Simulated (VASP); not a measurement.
CoP:

```
CELL_PARAMETERS angstrom
2.73911 0.00000 0.00000
0.00000 2.73911 0.00000
0.00000 0.00000 2.96042
ATOMIC_POSITIONS crystal
Co 0.00000 0.00000 0.00000
P 0.50000 0.50000 0.50000
```

The cell was built by a generator and needn't be a form met in nature.

| Item | Value |
| --- | --- |
| Program | VASP 6.6.1 |
| Task | relaxation of cell and atoms |
| Functional | r2SCAN |
| Potentials or basis | VASP PAW PBE potentials, release 64 (Co, P) |
| Cutoff | 600 eV |
| k mesh | 10 × 10 × 9 |
| Occupations | gaussian, width 0.05 eV |
| Spin | collinear spin, ferromagnetic start |
| Starting moments | [2.0, 0.0] μB |

At the start: pressure 0.6 GPa; volume 11.11 Å³/atom.

**Question.** Where does the relaxation end?

**Answer.** Over 9 steps the energy falls by 5.9 meV/atom and the volume is 11.02 Å³/atom (-0.8 %); space group P4/mmm (No. 123, to 0.05 Å); moment 0.90 μB per cell.

Step by step:
```csv
step,energy change (eV),largest force (eV/Å),pressure (GPa),volume (Å³)
1,0.0000,0.0000,0.61,22.21
2,-0.0043,0.0000,-0.96,22.35
3,-0.0058,0.0000,-2.32,22.46
4,-0.0088,0.0000,-2.11,22.35
5,-0.0104,0.0000,-0.23,22.00
6,-0.0113,0.0000,-0.92,22.13
7,-0.0117,0.0000,-0.30,22.06
8,-0.0117,0.0000,-0.07,22.03
9,-0.0117,0.0000,-0.04,22.03
```

Final structure:
```yaml
crystal:
  lattice:
    - [2.68971, 0.00000, 0.00000]
    - [0.00000, 2.68971, 0.00000]
    - [0.00000, 0.00000, 3.04520]
  atoms:
    - { symbol: Co, position: [0.00000, 0.00000, 0.00000] }
    - { symbol: P, position: [0.50000, 0.50000, 0.50000] }
```

Caveat: the PAW data sets were made with another functional, which shifts forces and pressure a little; a cell with one magnetic atom can't hold antiferromagnetic order, which such compounds often take.

Cost: the r2SCAN cell relaxation behind this (2 atoms in its input) took 11 min (wall time) on one MPI rank of Intel Xeon 6975P-C (Granite Rapids). The command was `mpirun -np 1 vasp_std > vasp.out`. The host was shared with other jobs.
